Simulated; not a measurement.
## Migration: Ag started in the widest void in zincblende SiC, 65 atoms, charge +1

The calculation used DFT, PBEsol, PAW, plane waves.

Command:

```sh
dft run in.yaml --threads 8 --pin off --max-ram 118750MiB --runs-dir r --events-out ev --progress --plain --backend cuda --devices 0, --max-vram 170GiB
```

The input less its lattice and atoms:

```yaml
crystal:
  symmetry: { detect: false }
kpoints:
  mp_grid: { grid: [1, 1, 1], shift: [0.25, 0.25, 0.25] }
hamiltonian:
  xc: pbesol
total_charge: 1
scf:
  occupations: { method: fermi_dirac, width: 0.01 }
neb:
  images: 5
  f_tol: 0.06
  max_iterations: 90
  relax_end_points: true
```

First end, relaxed:

```xyz
65
Lattice="8.7137 0.0000 0.0000 0.0000 8.7137 0.0000 0.0000 0.0000 8.7137" Properties=species:S:1:pos:R:3 pbc="T T T"
Si    0.0002    0.0019    0.0027
Si    8.7088    8.7105    4.3478
Si    8.7131    4.3581    0.0313
Si    8.7090    4.3557    4.3225
Si    4.3565    0.0009    0.0312
Si    4.3541    8.7105    4.3225
Si    4.3689    4.3703    0.1708
Si    4.3461    4.3475    4.1672
Si    2.1703    2.1719    0.0054
Si    2.1150    2.1164    4.2919
Si    2.1341    6.5788    0.0406
Si    2.1703    6.5436    4.3474
Si    6.5773    2.1360    0.0407
Si    6.5420    2.1718    4.3474
Si    6.5492    6.5509    0.0127
Si    6.5772    6.5788    4.3117
Si    2.1706    8.7104    2.1723
Si    2.1454    8.7106    6.5312
Si    2.1454    4.3556    2.1724
Si    1.9898    4.3476    6.5228
Si    6.5394    0.0017    2.1773
Si    6.5678    0.0012    6.5336
Si    6.5679    4.3581    2.1768
Si    6.7070    4.3705    6.5458
Si    8.7089    2.1723    2.1723
Si    8.7090    2.1471    6.5312
Si    0.0002    6.5408    2.1774
Si    8.7131    6.5697    6.5337
Si    4.3541    2.1468    2.1723
Si    4.3461    1.9914    6.5231
Si    4.3564    6.5693    2.1766
Si    4.3686    6.7088    6.5458
C     1.0881    1.0898    1.0911
C     1.0701    1.0717    5.4385
C     1.0776    5.4550    1.1018
C     1.0510    5.4734    5.4201
C     5.4534    1.0793    1.1017
C     5.4715    1.0527    5.4200
C     5.4782    5.4797    1.1319
C     5.5557    5.5570    5.3858
C     3.2497    3.2510    1.1179
C     3.1492    3.1509    5.3260
C     3.2619    7.6391    1.1010
C     3.2496    7.6560    5.4266
C     7.6376    3.2637    1.1012
C     7.6546    3.2512    5.4267
C     7.6324    7.6341    1.0959
C     7.6375    7.6393    5.4393
C     3.2615    1.0716    3.2472
C     3.2429    1.0526    7.6485
C     3.2430    5.4730    3.2281
C     3.2090    5.5579    7.7331
C     7.6277    1.0897    3.2654
C     7.6383    1.0795    7.6307
C     7.6384    5.4551    3.2550
C     7.6680    5.4799    7.6552
C     1.0702    3.2631    3.2472
C     1.0511    3.2447    7.6487
C     1.0882    7.6293    3.2653
C     1.0776    7.6401    7.6305
C     5.4714    3.2444    3.2283
C     5.5560    3.2106    7.7330
C     5.4535    7.6399    3.2549
C     5.4781    7.6699    7.6552
Ag    4.3243    4.3263    6.5025
```

The last end differs by the jump below and was relaxed too.

Atom 65 (Ag) jumps. The converged band:

| image | path length (Å) | energy (eV) | x of the mover (Å) | y (Å) | z (Å) |
| --- | --- | --- | --- | --- | --- |
| 0 | 0.00 | 0.000 | 4.324 | 4.326 | 6.503 |
| 1 | 0.44 | 0.158 | 4.495 | 4.496 | 6.672 |
| 2 | 0.88 | 0.590 | 4.709 | 4.711 | 6.886 |
| 3 | 1.32 | 1.078 | 4.948 | 4.950 | 7.126 |
| 4 | 1.76 | 1.225 | 5.182 | 5.184 | 7.360 |
| 5 | 2.11 | 1.202 | 5.339 | 5.341 | 7.516 |
| 6 | 2.45 | 1.141 | 5.470 | 5.472 | 7.647 |

Highest image (4):

```
Si C Ag
1.0
     8.71371    0.00000    0.00000
     0.00000    8.71371    0.00000
     0.00000    0.00000    8.71371
Si C Ag
32 32 1
Cartesian
  8.7117 8.7134 8.7071
  0.0008 0.0025 4.3461
  0.0248 4.3444 0.0177
  0.0333 4.3585 4.3108
  4.3428 0.0265 0.0177
  4.3569 0.0350 4.3108
  4.2291 4.2306 0.2957
  4.3539 4.3555 4.3280
  2.1375 2.1391 8.7052
  2.1870 2.1886 4.3642
  2.1390 6.5685 0.0303
  2.1375 6.5297 4.3146
  6.5669 2.1407 0.0303
  6.5281 2.1391 4.3146
  6.5722 6.5738 0.0356
  6.5669 6.5685 4.3162
  2.1689 0.0025 2.1780
  2.1336 0.0350 6.5340
  2.1336 4.3585 2.2105
  2.1508 4.3555 6.5311
  6.5299 8.7134 2.1752
  6.5542 0.0264 6.5199
  6.5542 4.3444 2.2020
  6.8322 4.2307 6.4062
  0.0008 2.1706 2.1780
  0.0333 2.1353 6.5340
  8.7117 6.5315 2.1752
  0.0248 6.5558 6.5199
  4.3569 2.1353 2.2105
  4.3539 2.1524 6.5311
  4.3428 6.5558 2.2020
  4.2290 6.8339 6.4062
  1.0723 1.0739 1.0920
  1.0929 1.0945 5.4309
  1.0838 5.4491 1.1077
  1.0831 5.4471 5.4282
  5.4474 1.0854 1.1077
  5.4455 1.0848 5.4282
  5.4434 5.4450 1.1689
  5.4784 5.4799 5.2898
  3.1596 3.1612 1.1930
  3.2832 3.2848 5.4604
  3.2666 7.6375 1.0993
  3.1596 7.7312 5.3367
  7.6359 3.2682 1.0993
  7.7296 3.1612 5.3367
  7.6340 7.6356 1.0975
  7.6359 7.6375 5.4438
  3.2537 1.0945 3.2701
  3.2511 1.0848 7.6226
  3.2511 5.4471 3.2603
  3.1126 5.4800 7.6554
  7.6286 1.0739 3.2494
  7.6442 1.0854 7.6246
  7.6442 5.4491 3.2609
  7.7054 5.4450 7.6206
  1.0929 3.2554 3.2701
  1.0832 3.2527 7.6226
  1.0723 7.6302 3.2494
  1.0838 7.6458 7.6246
  5.4455 3.2527 3.2603
  5.4783 3.1143 7.6555
  5.4474 7.6458 3.2609
  5.4434 7.7071 7.6206
  5.1824 5.1840 7.3596
```

Problem. What are the barriers forward and back?

Solution. 1.225 eV forward and 0.084 eV back, at the single k point (¼, ¼, ¼) without its symmetry partners and without charge corrections. The two differ because the ends are different sites or relaxed into different distortions; from the lower end the barrier is the larger one. The one k point singles out an axis, so the ends can be distorted along it and jumps that symmetry makes equal can differ. The highest image climbed; that it is a first-order saddle isn't proved.

Time: 19 s of wall time on one NVIDIA GB200 with 8 processor threads, on a host shared with other runs; peak host memory 2.1 GiB.
